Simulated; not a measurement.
Computed with DFT PBE, scalar-relativistic, plane waves, PAW. Settings: cutoff 420 eV, Γ-centred meshes spaced at most about 0.3 Å⁻¹, and about 0.25 Å⁻¹ or finer for metals (2π included), Gaussian smearing. No spin polarisation.

All energies are static (0 K, no zero-point motion).

Compare these two cells of TiGe4Mo, each relaxed at this level.

A.

```cif
data_structure
_symmetry_space_group_name_H-M 'P4/mmm'
_symmetry_Int_Tables_number 123
_cell_length_a 3.3388
_cell_length_b 3.3388
_cell_length_c 8.4968
_cell_angle_alpha 90.000
_cell_angle_beta 90.000
_cell_angle_gamma 90.000
_cell_volume 94.72
loop_
_atom_site_label
_atom_site_type_symbol
_atom_site_symmetry_multiplicity
_atom_site_Wyckoff_symbol
_atom_site_fract_x
_atom_site_fract_y
_atom_site_fract_z
_atom_site_occupancy
Ti1 Ti 1 d 0.50000 0.50000 0.50000 1
Ge1 Ge 2 g 0.00000 0.00000 0.66651 1
Ge2 Ge 2 h 0.50000 0.50000 0.15992 1
Mo1 Mo 1 a 0.00000 0.00000 0.00000 1
```

B.

```cif
data_structure
_symmetry_space_group_name_H-M 'Cmmm'
_symmetry_Int_Tables_number 65
_cell_length_a 4.7555
_cell_length_b 8.4121
_cell_length_c 4.7292
_cell_angle_alpha 90.000
_cell_angle_beta 90.000
_cell_angle_gamma 90.000
_cell_volume 189.18
loop_
_atom_site_label
_atom_site_type_symbol
_atom_site_symmetry_multiplicity
_atom_site_Wyckoff_symbol
_atom_site_fract_x
_atom_site_fract_y
_atom_site_fract_z
_atom_site_occupancy
Ti1 Ti 2 c 0.50000 0.00000 0.50000 1
Ge1 Ge 4 i 0.00000 0.33895 0.00000 1
Ge2 Ge 4 j 0.50000 0.33568 0.50000 1
Mo1 Mo 2 a 0.00000 0.00000 0.00000 1
```

Task: Which placement of the atoms is lower in energy, and by how much?

Result: They are level within the accuracy (2 meV/atom apart, with B the lower in these runs). The two share one framework of sites and differ in which element sits where. A has space group P4/mmm (No. 123), 15.8 Å³/atom and no gap on its mesh; B has space group Cmmm (No. 65), 15.8 Å³/atom and no gap. Counting Ge atoms around Mo and Ti (those within 1.25 times the shortest such distance or 1.15 times the sum of covalent radii, 1.27 where that leaves under three), A and B both have Ti 10, Mo 10. Both come from invented guesses. Shaken at random and relaxed again, A came back. The lowest form computed isn't among them: it has space group F222 (No. 22), 15.8 Å³/atom and lies 24 meV/atom below the best shown. Checks on A: no imaginary mode on a 2×2×1 q mesh.

The k mesh leaves some 4 meV/atom of noise in the energy of each metallic cell. Cells without such a test can be saddle points.
